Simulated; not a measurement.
Computed with DFT PBE, scalar-relativistic, plane waves, PAW. All cells share a 420 eV cutoff and Γ-centred k meshes spaced about 0.3 Å⁻¹ or finer (0.25 for metals, 2π included). No spin polarisation in the final relaxations.

All energies are static (0 K, no zero-point motion). All come from trial cells, and lower structures may exist.

**Question.** These unrelaxed guesses for Ti2BN are each relaxed within their symmetry. Order them by the energy at which they end, lowest first.
1.

Space group P4/mmm (No. 123). a = 3.154 Å, b = 3.154 Å, c = 4.460 Å, α = 90.00°, β = 90.00°, γ = 90.00°
```tsv
atom	site	symmetry	x	y	z
Ti	1b	4/mmm	0.0000	0.0000	0.5000
Ti	1c	4/mmm	0.5000	0.5000	0.0000
B	1a	4/mmm	0.0000	0.0000	0.0000
N	1d	4/mmm	0.5000	0.5000	0.5000
```

2.

Space group Cmcm (No. 63). a = 3.120 Å, b = 18.400 Å, c = 3.080 Å, α = 90.00°, β = 90.00°, γ = 90.00°
```tsv
atom	site	symmetry	x	y	z
Ti	4c	m2m	0.0000	0.3140	0.2500
Ti	4c	m2m	0.5000	0.4280	0.7500
B	4c	m2m	0.0000	0.4730	0.2500
N	4c	m2m	0.5000	0.3080	0.7500
```

3.

Space group I4_1/amd:1 (No. 141). a = 4.460 Å, b = 4.460 Å, c = 8.920 Å, α = 90.00°, β = 90.00°, γ = 90.00°
| atom | site | symmetry | x | y | z |
| --- | --- | --- | --- | --- | --- |
| Ti | 8e | 2mm. | 0.5000 | 0.5000 | 0.2500 |
| B | 4a | -4m2 | 0.0000 | 0.5000 | 0.2500 |
| N | 4b | -4m2 | 0.5000 | 0.5000 | 0.0000 |

**Answer.** 2 (ends in Cmcm, 0 meV/atom), 3 (ends in I4_1/amd, 183 meV/atom), 1 (ends in P4/mmm, 203 meV/atom).

With atoms moved at random, Cmcm came back. Without a clear test, and held by symmetry: I4_1/amd and P4/mmm. Some types were kept out of the candidates beforehand, so the set may lack a known form.

Cost: 6 of the runs behind this (PBE cell relaxation; inputs of 4 to 8 atoms) took 16 s to 10 min of wall time each (median 2.7 min), on one thread of Intel Xeon at 2.5 GHz (Skylake/Cascade Lake). Launch command: `dft run input.yaml --threads 1 --pin off --max-ram 2560MiB --backend cpu --events-out ev --progress --plain --runs-dir out`. The hosts were shared, so the times are rough. The program was a development build.
